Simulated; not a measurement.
All numbers below come from DFT PBE, scalar-relativistic, plane waves, PAW. Settings: cutoff 420 eV, Γ-centred meshes spaced at most about 0.3 Å⁻¹, and about 0.25 Å⁻¹ or finer for metals (2π included), Gaussian smearing. No spin polarisation.

These are static total energies at zero pressure.

Two relaxed structures of Li3Bi2:

A.

Space group P4/mmm (No. 123). a = 5.361 Å, b = 5.361 Å, c = 5.467 Å, α = 90.00°, β = 90.00°, γ = 90.00°
```
atom  site  symmetry       x       y       z
  Li    1d     4/mmm  0.5000  0.5000  0.5000
  Li    2f      mmm.  0.0000  0.5000  0.0000
  Bi    2e      mmm.  0.0000  0.5000  0.5000
```

B.

Space group Pm-3m (No. 221). a = 5.176 Å, b = 5.176 Å, c = 5.176 Å, α = 90.00°, β = 90.00°, γ = 90.00°
```tsv
atom	site	symmetry	x	y	z
Li	3d	4/mm.m	0.5000	0.0000	0.0000
Bi	1b	m-3m	0.5000	0.5000	0.5000
Bi	1a	m-3m	0.0000	0.0000	0.0000
```

Question: Which would you expect to be lower, and how large is the difference?

Answer: A is lower, by 89 meV/atom. A has space group P4/mmm (No. 123), 31.4 Å³/atom and no gap on its mesh; B has space group Pm-3m (No. 221), 27.7 Å³/atom and no gap. Counting all near atoms (those within 1.25 times the shortest distance at each site; a plus sign parts nearer from farther groups; a slash parts the counts of unlike sites), A has Li 2/4, Bi 4 and B has Li 2, Bi 6/12+8. The lower one is the more open, so pressure narrows the difference. In A, Li on a site of symmetry 4/mmm is surrounded by 4 Bi at 2.68 Å; Li on a site of symmetry mmm has 2 Bi at 2.73 Å; around Bi lie 4 Li at 2.68–2.73 Å. In B, around Li lie 2 Bi at 2.59 Å, 4 Bi at 3.66 Å and 8 Li at 3.66 Å; around Bi on its first site lie 12 Li at 3.66 Å; Bi on its second site has 6 Li at 2.59 Å. Both come from invented guesses.

Spin–orbit coupling, which can matter for Bi, is left out. Cells relaxed within their symmetry can be saddle points.
